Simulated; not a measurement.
All numbers below come from DFT PBE, scalar-relativistic, plane waves, PAW. All cells share a 420 eV cutoff and Γ-centred k meshes spaced at most about 0.3 Å⁻¹ (about 0.25 or finer for metals, 2π included). No spin polarisation.

Temperature and zero-point effects are left out.

Two forms of TiSi₄Ir were relaxed alike.

A.

```yaml
crystal:
  lattice:
    - [3.61260, 0.00000, 0.00000]
    - [0.00000, 3.61260, 0.00000]
    - [0.00000, 0.00000, 7.27411]
  atoms:
    - { symbol: Ti, position: [0.50000, 0.50000, 0.50000] }
    - { symbol: Si, position: [0.00000, 0.50000, 0.76373] }
    - { symbol: Si, position: [0.50000, 0.00000, 0.76373] }
    - { symbol: Si, position: [0.00000, 0.50000, 0.23627] }
    - { symbol: Si, position: [0.50000, 0.00000, 0.23627] }
    - { symbol: Ir, position: [0.00000, 0.00000, 0.00000] }
```

B.

```yaml
crystal:
  lattice:
    - [1.86810, 1.07855, 7.90890]
    - [-1.86810, 1.07855, 7.90890]
    - [0.00000, -2.15710, 7.90890]
  atoms:
    - { symbol: Ti, position: [0.00000, 0.00000, 0.00000] }
    - { symbol: Si, position: [0.60378, 0.60378, 0.60378] }
    - { symbol: Si, position: [0.11434, 0.11434, 0.11434] }
    - { symbol: Si, position: [0.88566, 0.88566, 0.88566] }
    - { symbol: Si, position: [0.39622, 0.39622, 0.39622] }
    - { symbol: Ir, position: [0.50000, 0.50000, 0.50000] }
```

Problem. Which is lower in energy, and by how much?

Solution. A is lower, by 12 meV/atom. A has space group P4/mmm (No. 123), 15.8 Å³/atom and no gap on its mesh; B has space group R-3m (No. 166), 15.9 Å³/atom and no gap. Counting Si atoms around Ir and Ti (those within 1.25 times the shortest such distance or 1.15 times the sum of covalent radii), A and B both have Ti 8, Ir 8. B holds Si–Si nets (shortest 2.48 Å); in A the shortest Si–Si distance is 2.55 Å, near bonding range too. Both come from invented guesses.

The k mesh leaves some 4 meV/atom of noise in the energy of each metallic cell. These runs have no spin–orbit coupling, which can matter for Ir. Cells relaxed within their symmetry can be saddle points.
